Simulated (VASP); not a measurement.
# SrTe in VASP 6.6.1, single-point calculation

INCAR

```
ISYM = 3
EDIFF = 1E-7
NSW = 0
PREC = Accurate
GGA = PE
NELM = 120
ISMEAR = -1
LREAL = .FALSE.
SIGMA = 0.02
IBRION = -1
ISIF = 2
LCHARG = .FALSE.
NBANDS = 20
ENCUT = 520
LASPH = .TRUE.
LWAVE = .FALSE.
```

KPOINTS

```
KPOINTS created by Atomic Simulation Environment
0
Gamma
2 2 2
0 0 0
```

POSCAR

```
Sr Te
 1.0000000000000000
     3.9427314607000001    0.0000000000000000    0.0000000000000000
     0.0000000000000000    3.9427314607000001    0.0000000000000000
     0.0000000000000000    0.0000000000000000    3.9427314607000001
 Sr  Te
   1   1
Cartesian
  0.0000000000000000  0.0000000000000000  0.0000000000000000
  1.9713657303500001  1.9713657303500001  1.9713657303500001
```

The recommended PBE PAW datasets give the neutral cell 16 valence electrons.

Command

```
mpirun -np 1 vasp_std
```

OSZICAR

```
N       E                     dE             d eps       ncg     rms          rms(c)
DAV:   1     0.598112776232E+02    0.59811E+02   -0.64442E+03   160   0.706E+02
DAV:   2    -0.365028477017E+01   -0.63462E+02   -0.58647E+02   200   0.151E+02
DAV:   3    -0.643710510179E+01   -0.27868E+01   -0.27447E+01   208   0.254E+01
DAV:   4    -0.654755225959E+01   -0.11045E+00   -0.11039E+00   220   0.420E+00
DAV:   5    -0.654794068659E+01   -0.38843E-03   -0.38842E-03   204   0.287E-01
```

Standard output (part)

```
POSCAR found type information on POSCAR SrTe
 POSCAR found :  2 types and       2 ions
 LDA part: xc-table for (Slater+PW92), standard interpolation
 POSCAR, INCAR and KPOINTS ok, starting setup
 WAVECAR not read
 entering main loop
|                     _     ____    _    _    _____     _                     |
|                    | |   | |_) | | |  | | | |  __    | |                    |
|                    |_|   |  _ <  | |  | | | | |_ |   |_|                    |
|                     _    | |_) | | |__| | | |__| |    _                     |
|     internal error in CHECK_FULL_KPOINTS: KPOINTS_FULL not properly         |
|     initialised                                                             |
|     If you are not a developer, you should not encounter this problem.      |
|     Please submit a bug report.                                             |
```

VASP stopped with an error.

The run took about 2.5 s on one core of a shared host (Intel Xeon Platinum 8488C) and held 0.13 GiB at most.
